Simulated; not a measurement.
# LaCoO3 (perovskite): one cell, many starting occupations (series 2)

Task: map the metastable states of LaCoO3 (perovskite) by varying the start. Cell and atoms stay fixed. The cell was built by placing the elements on the sites of a structure type; the runs don't test whether it is the stable form.

Program: an electronic-structure code. Level of theory: DFT PBEsol+U (U_eff = 7 eV on Co d, around-mean-field double counting), plane waves, PAW, no spin–orbit coupling unless a run says so. These are calculated values, not measurements.

**1. The structure to begin with**

Symmetry: Pm-3m, No. 221, cubic system. Conventional cell: a = 3.820 Å, b = 3.820 Å, c = 3.820 Å, α = 90.00°, β = 90.00°, γ = 90.00°. Around La (site symmetry m-3m) lie 12 O at 2.70 Å. Co (site symmetry m-3m) is surrounded by 6 O at 1.91 Å. O (site symmetry 4/mmm) is surrounded by 2 Co at 1.91 Å and 4 La at 2.70 Å.

Coordinates:

```
CELL_PARAMETERS angstrom
3.82000 0.00000 0.00000
0.00000 3.82000 0.00000
0.00000 0.00000 3.82000
ATOMIC_POSITIONS crystal
La 0.00000 0.00000 0.00000
Co 0.50000 0.50000 0.50000
O 0.00000 0.50000 0.50000
O 0.50000 0.50000 0.00000
O 0.50000 0.00000 0.50000
```

Magnetic order typed: ferromagnetic.

The runs: random orbitals: single harmonics, second filling; random orbitals: fully mixed, first filling; random orbitals: single harmonics, first filling; random orbitals: fully mixed, one electron more; random orbitals: drawn by pairs, second filling.

An earlier series on this cell reached its lowest free state from «from atoms, default search», perhaps among other starts (it ended without moments).

**2. Random orbitals: single harmonics, second filling**

Input file input.yaml:

```yaml
crystal:
  lattice:
    - [3.82000073, 0.0, 0.0]
    - [0.0, 3.82000073, 0.0]
    - [0.0, 0.0, 3.82000073]
  atoms:
    - { symbol: La, position: [0.0, 0.0, 0.0] }
    - { symbol: Co, position: [0.5, 0.5, 0.5], spin: 2.0 }
    - { symbol: O, position: [0.0, 0.5, 0.5] }
    - { symbol: O, position: [0.5, 0.5, 0.0] }
    - { symbol: O, position: [0.5, 0.0, 0.5] }
basis:
  ecutwfc: 420
  ecutrho_ratio: 4
kpoints:
  mp_grid: { grid: [5, 5, 5] }
hamiltonian:
  xc: pbesol
  hubbard:
    sites:
      - { site: 1, l: d, u_eff: 7.0, starting_ns: [{ spin: up, occupation_matrix: s1up }, { spin: down, occupation_matrix: s1down }] }
    double_counting: amf
    occupation_matrices:
      s1up:
        matrix:
          - [0.97, 0.0, 0.0, 0.0, 0.0]
          - [0.0, 0.02, 0.0, 0.0, 0.0]
          - [0.0, 0.0, 0.97, 0.0, 0.0]
          - [0.0, 0.0, 0.0, 0.97, 0.0]
          - [0.0, 0.0, 0.0, 0.0, 0.97]
      s1down:
        matrix:
          - [0.02, 0.0, 0.0, 0.0, 0.0]
          - [0.0, 0.97, 0.0, 0.0, 0.0]
          - [0.0, 0.0, 0.02, 0.0, 0.0]
          - [0.0, 0.0, 0.0, 0.02, 0.0]
          - [0.0, 0.0, 0.0, 0.0, 0.97]
    ns_hold: { iters: 5 }
scf:
  occupations: { method: gaussian, width: 0.05 }
  lower_state_search: "off"
  max_iter: 150
output:
  forces: true
  stress: true
  eigenvalues: true
  populations: true
  hubbard: { sites: [{ site: 1, l: d }] }
magnetization:
  spin_polarized: true
```

The typed matrices put 0.97 on the chosen orbitals and 0.02 on the others, and are held for 5 cycles.

Command:

```bash
$ dft run input.yaml --threads 4 --pin off --max-ram 6144MiB --backend cpu --events-out ev --progress --plain --runs-dir out
```

Standard output, cut to the lines that bear on the results:

```text
Warning: crystal.symmetry: narrowed to the stabiliser of the occupation matrices — unitary ops 48 → 8; lowered by the specified shell (site 1, l: d); largest admitted image defect 4.4e-16, smallest excluded 9.5e-1 — at a splitting's scale: the group the occupation matrices' own texture admits
Warning: RAYON_NUM_THREADS=4 ignored (pool sized by the plan → 4); use --threads N
La: projections on atomic orbitals take those of the free atom [Kr 4d10] 4f0 5s2 5p6 5d1 6s2, of charge +0.00 (hamiltonian.pseudopotentials.projection_atoms); the dataset's partial waves leave at most 1.9e-5 of an orbital's norm unspanned inside its sphere
Co: projections on atomic orbitals take those of the free atom [Ne] 3s2 3p6 3d7 4s2, of charge +0.00 (hamiltonian.pseudopotentials.projection_atoms); the dataset's partial waves leave at most 1.4e-6 of an orbital's norm unspanned inside its sphere
[...]
WARN: hamiltonian.hubbard: on 2 of 2 specified blocks the occupation matrix of this SCF's result fails the test of the specified filling. At site 1 ↑ (sites count from 0 in the list of atoms of the cell that this SCF solves) the least filled combination of the orbitals specified full has [...]
--- Löwdin populations: 5 sites ---
  site symbol       q [e]    m [muB]
     0     La     10.1637     0.0040
     1     Co     15.5242     0.1915
     2      O      6.7279    -0.0461
     3      O      6.7279    -0.0461
     4      O      6.6849    -0.1110
  spilling = 0.003727 (of n_electrons = 46.000000)
--- Occupation matrices: 1 shell (run DFT+U table (all-electron-ortho-atomic); ε = 2.19e-3) ---
  Co1 d_3D: site group Oh (m-3m)
  Co1 d_3D up     Tr n = 3.6103  λ = 0.073 0.636 0.912 0.995 0.995  [xz 1.00 (T2g 1.00) T2g(1.00) | x2-y2 0.75 (Eg 1.00) Eg(1.00) | z2 0.75 (Eg 1.00) Eg(1.00) | 2× yz 0.50 (T2g 1.00) T2g(1.00)]
  Co1 d_3D dn     Tr n = 3.4166  λ = 0.209 0.221 0.995 0.995 0.997  [x2-y2 0.75 (Eg 1.00) Eg(1.00) | z2 0.75 (Eg 1.00) Eg(1.00) | 3× xz 0.33 (T2g 1.00) T2g(1.00)]
  specified occupation → Co1 d_3D up: matrix, ‖Δ‖_F = 0.3453, Tr Δ = +0.2897, displaced = 0.2474, d_λ = 0.3453; orbital distance = 0.0000
  specified occupation → Co1 d_3D dn: matrix, ‖Δ‖_F = 1.0138, Tr Δ = -1.4166, displaced = 0.7083, d_λ = 1.0138; orbital distance = 0.8165
  Tr n, λ and their labels are of the run-group-symmetrised matrices; stabiliser: 16 of 96 elements of G0×{1,Θ} (closed), max defect 4.1e-5 at τ = 4.6e-4
```

Wall time 5.4 s (4 threads of Arm Neoverse V1, shared host); peak memory 0.48 GiB.

End state: no gap, pressure 1.9 GPa, moments in spheres Co 0.23; O -0.10 μB, largest force component 0.00 eV/Å, 8 symmetry operations imposed. The program reports that the typed filling wasn't kept.

How the shells are filled (orbitals counted by the eigenvalues of the occupation matrices):

| shell | channel | electrons | over 0.8 | 0.2 to 0.8 | under 0.2 |
| --- | --- | --- | --- | --- | --- |
| Co 3d (atom 2) | up | 3.61 | 3 | 1 | 1 |
| Co 3d (atom 2) | down | 3.42 | 3 | 2 | 0 |

(Continued in part 2 of 3.)
